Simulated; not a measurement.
GaN in the rocksalt structure, relaxed with r2SCAN, was run in a plane-wave code under altered settings. All numbers are computed, without spin polarisation but where a row says otherwise.

```
CELL_PARAMETERS angstrom
0.00000 2.10852 2.10852
2.10852 0.00000 2.10852
2.10852 2.10852 0.00000
ATOMIC_POSITIONS crystal
Ga 0.00000 0.00000 0.00000
N 0.50000 0.50000 0.50000
```

The base run's other keys:
```yaml
kpoints:
  mp_grid: { grid: [6, 6, 6] }
hamiltonian:
  xc: hse06
scf:
  occupations: { method: fixed }
  n_extra_bands: 4
```

It takes 13 iterations with 339 plane waves at 420 eV and 16 k points, and leaves a mean stress of -1.50 GPa. The gap over this mesh is 1.898 eV. It ran on 4 threads of Arm Neoverse N1 (shared host).

Outcomes, with energy and stress as changes against the base:

| setting | outcome | ΔF (meV/atom) | Δ mean stress (GPa) | gap on the mesh (eV) | iterations | wall time |
| --- | --- | --- | --- | --- | --- | --- |
| PBE hybrid, exx coeff 0.3, omega 0.3 1/Å | converged | – | -1.1 | 1.905 | 15 | 8.8 s |
| PBE hybrid, exx coeff 1.0, omega 0.1 1/Å | converged | – | -24.5 | 8.015 | 20 | 11 s |
| PBE hybrid, exx coeff 0.35, unscreened | converged | – | -3.8 | 3.441 | 17 | 10 s |
| PBE hybrid, exx coeff 0.5, omega 0.3 1/Å | converged | – | -7.6 | 2.861 | 16 | 11 s |
| PBE hybrid, exx coeff -0.2, omega 0.1 1/Å | refused | – | – | – | – | 0.05 s |
| scf.occupations: gaussian 0.05 | converged | 0.0 | 0.0 | 1.898 | 12 | 9.3 s |

A dash marks a value that wasn't obtained or can't be compared. Stress is positive in compression. The base took 8.7 s.

- PBE hybrid, exx coeff 0.3, omega 0.3 1/Å. That is 30 % exact exchange, screened with ω = 0.3 1/Å, against HSE06's 25 % screened at 0.208 1/Å. The mean stress moves by -1.1 GPa and the gap on the mesh by +0.008 eV (to 1.905). Totals of different functionals aren't comparable.
- PBE hybrid, exx coeff 1.0, omega 0.1 1/Å. That is 100 % exact exchange, screened with ω = 0.1 1/Å, against HSE06's 25 % screened at 0.208 1/Å. The mean stress moves by -24.5 GPa and the gap on the mesh by +6.118 eV (to 8.015). Totals of different functionals aren't comparable. The program warns that on this mesh the truncation of the exchange isn't bounded, so part of the change can be an error of the mesh.
- PBE hybrid, exx coeff 0.35, unscreened. That is 35 % exact exchange, at all ranges, against HSE06's 25 % screened at 0.208 1/Å. The mean stress moves by -3.8 GPa and the gap on the mesh by +1.544 eV (to 3.441). Totals of different functionals aren't comparable.
- PBE hybrid, exx coeff 0.5, omega 0.3 1/Å. That is 50 % exact exchange, screened with ω = 0.3 1/Å, against HSE06's 25 % screened at 0.208 1/Å. The mean stress moves by -7.6 GPa and the gap on the mesh by +0.963 eV (to 2.861). Totals of different functionals aren't comparable.
- PBE hybrid, exx coeff -0.2, omega 0.1 1/Å. The input is refused before any iteration. Error: invalid value for `hamiltonian.xc.exx.coeff`: must be finite and in (0, 1]; got -0.2

Within 1 meV an atom, 0.1 GPa and 0.005 eV of the base stay: scf.occupations: gaussian 0.05.

The stress of a hybrid is loosely converged in these runs.

The meshes of the hybrids are coarse, so their gaps aren't converged to the digits shown.
